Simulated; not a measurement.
The calculation used DFT PBE, scalar-relativistic, plane waves, PAW. All cells share a 420 eV cutoff and Γ-centred k meshes spaced at most about 0.3 Å⁻¹ (about 0.25 or finer for metals, 2π included). No spin polarisation in the final relaxations.

These are static total energies at zero pressure.

Two relaxed structures of Si₂Sn₃:

A.

```xyz
5
Lattice="3.1093 0.0000 0.0000 -1.5547 2.6928 0.0000 0.0000 0.0000 14.1865" Properties=species:S:1:pos:R:3 pbc="T T T"
Si    0.0000    0.0000    8.2872
Si    0.0000    0.0000    5.8993
Sn    0.0000    0.0000   11.0478
Sn    0.0000    0.0000    0.0000
Sn    0.0000    0.0000    3.1386
```

B.

```xyz
10
Lattice="3.6510 0.0000 0.0000 -1.8255 3.1618 0.0000 0.0000 0.0000 21.1949" Properties=species:S:1:pos:R:3 pbc="T T T"
Si    0.0000    2.1079   14.0897
Si    0.0000    2.1079    6.0343
Si    1.8255    1.0539   15.1607
Si    1.8255    1.0539    7.1053
Sn    0.0000    2.1079   17.3385
Sn    0.0000    2.1079    1.2719
Sn    0.0000    2.1079    9.2642
Sn    1.8255    1.0539   19.9230
Sn    1.8255    1.0539    3.8564
Sn    1.8255    1.0539   11.9307
```

Task: Which is lower in energy, and by how much?

Result: B is lower, by 173 meV/atom. A has space group P6/mmm (No. 191), 23.8 Å³/atom and no gap on its mesh; B has space group P-3m1 (No. 164), 24.5 Å³/atom and no gap. Counting Si atoms around Sn (those within 1.25 times the shortest such distance or 1.15 times the sum of covalent radii; a plus sign parts nearer from farther groups; the shortest distance is added where it is long for a bond; a slash parts the counts of unlike sites), A has Sn 1/2+12 from 5.9 Å and B has Sn 1 from 4.8 Å/4 from 3.0 Å. Even the lower one lies +0.21 eV/atom against the reference forms of the elements (uncorrected), so neither is stable at this level. Both come from invented guesses. A third cell relaxed alike, in R-3m, lies 15 meV/atom below the lower of the two.

Cells relaxed within their symmetry can be saddle points.

Cost: 3 of the runs behind this (PBE cell relaxation; inputs of 5 to 10 atoms) needed 4.1 to 9 min of wall time each, on one thread of Intel Xeon at 2.5 GHz (Skylake/Cascade Lake). Launch command: `dft run input.yaml --threads 1 --pin off --max-ram 2560MiB --backend cpu --events-out ev --progress --plain --runs-dir out`. The hosts were shared with other jobs. The program was a development build.
